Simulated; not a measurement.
All numbers below come from DFT PBE, scalar-relativistic, plane waves, PAW. Settings: cutoff 420 eV, Γ-centred meshes spaced at most about 0.3 Å⁻¹, and about 0.25 Å⁻¹ or finer for metals (2π included), Gaussian smearing. No spin polarisation.

Each guess is relaxed in cell and atoms at zero pressure, on a coarse mesh first where it starts far from rest and then on a converged one. The steps can't lower the symmetry of the start, but it can rise. Energies are static (0 K, no zero-point motion).

Two unrelaxed guesses for AlH5:

Guess 1.

```yaml
crystal:
  lattice:
    - [4.22501, 0.00000, 0.00000]
    - [-2.11251, 3.65897, 0.00000]
    - [0.00000, 0.00000, 3.46423]
  atoms:
    - { symbol: Al, position: [0.00000, 0.00000, 0.00000] }
    - { symbol: H, position: [0.50000, 0.00000, 0.50000] }
    - { symbol: H, position: [0.50000, 0.50000, 0.50000] }
    - { symbol: H, position: [0.00000, 0.50000, 0.50000] }
    - { symbol: H, position: [0.33333, 0.66667, 0.00000] }
    - { symbol: H, position: [0.66667, 0.33333, 0.00000] }
```

Guess 2.

```yaml
crystal:
  lattice:
    - [0.00000, 3.09811, 3.09811]
    - [3.09811, 0.00000, 3.09811]
    - [3.09811, 3.09811, 0.00000]
  atoms:
    - { symbol: Al, position: [0.00000, 0.00000, 0.00000] }
    - { symbol: H, position: [0.25000, 0.25000, 0.25000] }
    - { symbol: H, position: [0.12959, 0.62347, 0.62347] }
    - { symbol: H, position: [0.62347, 0.62347, 0.62347] }
    - { symbol: H, position: [0.62347, 0.62347, 0.12959] }
    - { symbol: H, position: [0.62347, 0.12959, 0.62347] }
```

Question: Where do they end, and which end is lower?

Answer: Guess 2 ends lower, by 33 meV/atom. Guess 1: P6/mmm at 8.9 Å³/atom → P6/mmm (CaCu5 type) at 4.9 Å³/atom; Guess 2: F-43m at 9.9 Å³/atom → F-43m at 5.0 Å³/atom. Counting H atoms around Al (those within 1.25 times the shortest such distance or 1.15 times the sum of covalent radii; a plus sign parts nearer from farther groups), the end of guess 1 has Al 6+12 and the end of guess 2 has Al 16. End of guess 1. Conventional cell: a = 3.508 Å, c = 2.732 Å. Al is surrounded by 6 H at 2.03 Å and 12 H at 2.22 Å; around H on a site of symmetry mmm lie 8 H at 1.70–1.75 Å and 4 Al at 2.22 Å; H on a site of symmetry -6m2 has 6 H at 1.70 Å, 3 H at 2.03 Å and 3 Al at 2.03 Å. End of guess 2. Conventional cell: a = 4.931 Å. Al has 16 H at 2.05–2.13 Å; around H on a site of symmetry 3m lie 3 H at 1.69 Å, 3 H at 1.80 Å, 3 H at 2.04 Å and 3 Al at 2.05 Å; around H on a site of symmetry -43m lie 12 H at 2.04 Å and 4 Al at 2.13 Å.

Ends held by symmetry can be saddle points. Neither end is the lowest form computed: that has space group P-1 (No. 2) and lies 0.78 eV/atom below the better end. Even the lowest of the cells shown lies +0.86 eV/atom against the elements. With hydrogen, zero-point motion can shift such differences by 10 meV/atom or more. Some structure types and database cells were kept out of the candidates from the start, so a known form may be missing.
